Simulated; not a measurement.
# Single point on Hf

This is Hf placed on the sites of the hcp lattice (one element), then sheared and rattled.

PBE on LAPW, all electrons: scalar relativity, no spin–orbit coupling, point nucleus. 3×3×2 (shift 0.0, 0.0, 0.5 mesh steps) k-points (coarse, not zone-converged), Fermi–Dirac occupations at kT = 0.15 eV. For a metal, stress, forces and moments on so few k-points can be far from the converged ones. No spin polarisation. Labels count atoms in the order given.

Extended XYZ with forces in eV/Å (energy in eV, pressure in GPa):

```xyz
2
Lattice="3.3741 -0.0679 0.0272 -1.7459 2.9416 -0.0394 0.0445 -0.0487 5.1887" Properties=species:S:1:pos:R:3:forces:R:3 pbc="T T T" free_energy=-820609.4868 pressure=-8.93
Hf    1.6053    1.1529    2.5958    0.3537   -0.1230   -0.6169
Hf    1.6562    3.0273    5.0125   -0.3537    0.1230    0.6169
```

Stress xx yy zz yz xz xy in GPa, positive in compression: -10.18 -7.94 -8.68 0.88 -1.23 3.42.

Problem. Switch to r2SCAN by all-electron PAW datasets generated for the cell without frozen cores, scalar-relativistic, point nucleus, all else held.

Solution. Beside PBE, the pressure drops by 1.26 GPa to -10.19 GPa, and the forces move by 0.041 eV/Å (r.m.s. over the atoms).

| atom | Fx (eV/Å) | Fy (eV/Å) | Fz (eV/Å) |
| --- | --- | --- | --- |
| Hf1 | 0.394 | -0.131 | -0.615 |
| Hf2 | -0.394 | 0.131 | 0.615 |

Problem. Switch to LDA (PW92) by all-electron full-potential LAPW, scalar-relativistic, point nucleus, all else held.

Solution. Against PBE, the pressure decreases by 6.41 GPa to -15.34 GPa, and the forces move by 0.175 eV/Å (r.m.s. over the atoms).

Forces in eV/Å:
```
Hf1   0.310 -0.106 -0.448
Hf2  -0.310  0.106  0.448
```
